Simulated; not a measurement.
The cell is an ordered 4-atom cell of MgZnTe2 on the zincblende lattice (P-4m2); cell and atoms were relaxed with r2SCAN. The symmetry is P-4m2 (No. 115, tetragonal); conventional cell a = 4.433 Å, c = 6.342 Å, 31.15 Å³ an atom. Mg is surrounded by 4 Te at 2.78 Å; Te is surrounded by 2 Zn at 2.67 Å and 2 Mg at 2.78 Å; Zn is surrounded by 4 Te at 2.67 Å.

```
Mg Te Zn
1.0
     4.43271    0.00000    0.00000
     0.00000    4.43271    0.00000
     0.00000    0.00000    6.34199
Mg Te Zn
1 2 1
Cartesian
  0.0000 0.0000 0.0000
  0.0000 2.2164 1.6803
  2.2164 0.0000 4.6617
  2.2164 2.2164 3.1710
```

The questions ask for values computed with a plane-wave code on this geometry. (Calculated; non-magnetic; the phase may be known or hypothetical.)

Given (6×6×4 mesh): PBE gives a direct gap of 1.57 eV at Γ.

Task: Estimate the gap with PBE+SOC on 6×6×4.

Result: PBE+SOC gives a direct gap of 1.30 eV at Γ. The gap differs by -0.27 eV from PBE's.

Task: What does r2SCAN give for the gap (6×6×4 mesh)?

Result: With r2SCAN the gap is 2.10 eV and direct, at Γ. The gap differs by +0.53 eV from PBE's.

Task: How does the gap change from PBE to HSE06 (4×4×4)?

Result: The HSE06 gap is direct at Γ: 2.50 eV. The gap differs by +0.93 eV from PBE's.

Task: What does PBE0 give for the gap (4×4×4 mesh)?

Result: With PBE0 the gap is 3.14 eV and direct, at Γ. The gap differs by +1.57 eV from PBE's.

Task: How do the levels compare, in gap and in cost?

Result: r2SCAN covers 57 % of the step from PBE to HSE06, while HSE06 needs about 8 times r2SCAN's cost (on a coarser mesh). Spin-orbit coupling moves the least or the direct gap by up to 0.27 eV, so it has to be included where a tenth of an eV counts. All these functionals give a gap of the same kind, direct.

Only the levels marked +SOC include spin-orbit coupling.

The meshes of the hybrids are coarse, so their gaps aren't converged to the digits shown.

Cost: 7 timed runs behind this (inputs of 4 atoms) took 15 s to 2.4 min of wall time each (median 56 s), on 2 threads of Arm Neoverse V1. For example: PBE band structure, 15 s; r2SCAN single point, 18 s; PBE relaxation, 30 s; r2SCAN relaxation, 65 s; PBE0 single point, 2.4 min; HSE06 single point, 2.4 min. Launch command: `dft run input.yaml --threads 2 --pin off --max-ram 2211MiB --backend cpu --events-out ev --progress --plain --runs-dir out`. The times give a sense of scale, and aren't a controlled comparison. The hosts were shared with other jobs. The program was a development build.
